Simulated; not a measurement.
**Equation of state of tantalum, simple cubic**

Theory: DFT, PBEsol, plane waves (420 eV) with PAW, scalar-relativistic. (PAW data from PBE, frozen cores regenerated.)

The cell is scaled uniformly from the relaxed one, with fractional coordinates and shape fixed. Energies are extrapolated to zero smearing, pressures are those at the given smearing. Magnetic state: spin not included.

```tsv
V (Å³/atom)	E − E₀ (meV/atom)	P (GPa)
17.468	165.7	25.30
18.262	67.3	15.04
19.056	14.9	6.69
19.851	0.1	-0.13
20.645	16.0	-5.72
21.439	57.1	-10.32
22.233	119.0	-14.10
```

Question: Fit a third-order Birch-Murnaghan equation.

Answer: V₀ = 19.81 Å³/atom, B₀ = 156 GPa, B₀′ = 4.0.

Timing: 7 timed runs behind this (PBEsol equation of state) took 0.76 to 1 s of wall time each (median 0.8 s), on 2 threads of Arm Neoverse V1. The hosts were shared, so the times are rough. The program was a development build.
